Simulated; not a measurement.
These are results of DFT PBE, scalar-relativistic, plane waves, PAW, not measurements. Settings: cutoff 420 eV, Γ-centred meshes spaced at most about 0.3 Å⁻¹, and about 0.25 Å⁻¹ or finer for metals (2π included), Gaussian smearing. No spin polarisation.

These are static total energies at zero pressure.

Question: Order these relaxed structures of Hf₂ZrGe₃ by energy, lowest first, with the energy over the lowest of them.
A. Space group P-4m2 (No. 115), tetragonal, a = 3.819 Å, c = 7.857 Å. Zr is surrounded by 4 Ge at 2.70 Å, 4 Ge at 2.91 Å and 4 Hf at 3.48 Å; Hf has 5 Ge at 2.75–2.79 Å, 4 Hf at 3.39 Å, 2 Ge at 3.48 Å and 2 Zr at 3.48 Å; Ge on a site of symmetry 2mm has 5 Hf at 2.75–2.79 Å, 2 Ge at 2.91 Å and 2 Zr at 2.91 Å; Ge on a site of symmetry -4m2 is surrounded by 4 Zr at 2.70 Å and 4 Ge at 2.91 Å.
B. Space group Cmcm (No. 63), orthorhombic, a = 3.781 Å, b = 10.113 Å, c = 11.695 Å. Zr has 5 Ge at 2.72–2.77 Å, 2 Ge at 3.00 Å and 6 Hf at 3.48 Å; Hf has 5 Ge at 2.71–2.77 Å, 2 Ge at 3.01 Å, 3 Hf at 3.47–3.48 Å and 3 Zr at 3.48 Å; Ge on a site of symmetry m is surrounded by 2 Ge at 2.64–2.66 Å, 3 Hf at 2.71–2.76 Å, 2 Zr at 2.77 Å and 2 Hf at 3.01 Å; around Ge on a site of symmetry m2m lie 2 Ge at 2.66 Å, 1 Zr at 2.72 Å, 4 Hf at 2.77 Å and 2 Zr at 3.00 Å.

Answer: B (0 meV/atom), A (43 meV/atom). Counting Ge atoms around Hf and Zr (those within 1.25 times the shortest such distance or 1.15 times the sum of covalent radii): B has Hf 7, Zr 7; A has Hf 5, Zr 8. Both come from invented guesses.

These runs have no spin–orbit coupling, which can matter for Hf. Cells relaxed within their symmetry can be saddle points. Some structure types and database cells were kept out of the candidates from the start, so a known form may be missing.
